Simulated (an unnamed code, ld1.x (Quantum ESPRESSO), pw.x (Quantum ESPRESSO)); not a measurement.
# Ag (Z = 47): does the RRKJ potential hold in the solid?

ld1.x (Quantum ESPRESSO) 7.5 input, shortened:

```
&input
   title='Ag', zed=47., rel=1, dft='PBESOL', iswitch=3,
   config='[Kr] 4d10 5s0.75 5p0.25'
 /
 &inputp
   pseudotype=2, tm=.false., rho0=0.005, lloc=0,
   nlcc=.false.
 /
3
5P  2  1   0.25   0.00  2.94  2.94  0.0
4D  3  2  10.00   0.00  1.52  1.52  0.0
5S  1  0   0.75   0.00  2.38  2.38  0.0
 &test
   configts(1)='4d10 5s0.75 5p0.25'
 /
```

Crystal test: fcc Ag in pw.x 7.5, no spin, 14³ k-points, Fermi–Dirac smearing 0.01 Ry, cutoffs 85/340 Ry. The reference is all-electron LAPW (unnamed code) with the same functional, mesh and smearing; V0 and B0 come from Birch–Murnaghan fits to the pressures at five volumes. Errors are pseudo minus all-electron; Δ is the rms difference of the E(V) curves that follow from these fits, minima aligned, over ±6 % about the mean V0. Mesh and smearing are coarse, so the numbers serve the comparison and aren't converged zero-temperature values; the lattice is a test structure that the element need not adopt.

```csv
V (Å³/atom),P all-electron (GPa),P pseudo (GPa)
15.891,6.42,13.46
16.309,2.69,9.01
16.727,-0.47,5.22
17.145,-3.13,2.00
17.563,-5.37,-0.73
```

All-electron: a0 = 4.054 Å (V0 = 16.66 Å³/atom), B0 = 118.5 GPa.

Pseudopotential: mean pressure error (GPa): +5.77; a0 (Å): 4.117; a0 error (%): +1.55; B0 error (%): -7.1; Δ (meV/atom): 19.7. The largest radius (2.94 bohr) exceeds half the bond length (2.71 bohr), so the spheres overlap, which is one possible source of error among others. This is a poor potential for the solid.

Problem. At the middle volume, how do free energy and pressure move when the wave cutoff is lowered (ecutrho kept at four times it)?

Solution.

```csv
cutoff (Ry),shift of F (meV/atom),shift of P (GPa)
38,+10112.5,-402.09
51,+892.1,-62.27
68,+6.5,-1.09
```

The run at the middle volume (104 k-points, 7 iterations) took about 16 s on one core of a shared host (Neoverse-V1, 32 threads, 247 GiB, load 20).
